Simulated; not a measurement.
HfO2, HfS2, HfTe2: one prototype (1T monolayer), with O, S, Te on the same site. Each was relaxed with r2SCAN, and the gaps are read on those cells (d direct, i indirect). The cells were built from prototypes, so some may not be known phases; spin polarisation is off.

| compound | a (Å) | gap, PBE (eV) | gap, r2SCAN (eV) | gap, HSE06 (eV) |
| --- | --- | --- | --- | --- |
| HfS2 | 3.649 | 1.34 i (Γ → M) | 1.69 i (Γ → M) | 2.19 i (Γ → M) |
| HfTe2 | 4.029 | none (overlap 0.11) | 0.14 i (Γ → M) | 0.37 i (Γ → M) |

(1) Fill in the row for HfO2.

Answers

(1)
```
compound  a (Å)            gap, PBE (eV)         gap, r2SCAN (eV)          gap, HSE06 (eV)
    HfO2  3.232  4.93 i (K–Γ (0.50) → M)  5.47 i (K–Γ (0.50) → M)  6.61 i (K–Γ (0.50) → M)
```
Hf is surrounded by 6 O at 2.10 Å; O is surrounded by 3 Hf at 2.10 Å.

No spin-orbit coupling is included; it can move band edges with weight on the heavy atoms by tenths of an eV.

Where bands overlap the cell is a metal at that level, and these k meshes limit energies, forces and stress. Overlaps of a few tenths of an eV in semilocal functionals can be an artefact that a hybrid or GW lifts.

Where an edge lies off the special points, it is a point of the mesh or the k point where a search put PBE's edge or least direct gap, reused for the other functionals, whose own edges may lie a little apart.

The meshes of the hybrids are coarse, so their gaps aren't converged to the digits shown.

Cost: 10 of the runs behind this (inputs of 3 atoms) took 4.3 s to 4.2 min of wall time each (median 27 s), on 2 to 4 threads of AMD EPYC 7R13 (Zen 3) or AMD EPYC 7R43 (Zen 3), plus one NVIDIA H100 GPU for 3 of the runs. The hosts were shared with other jobs. The program was a development build.
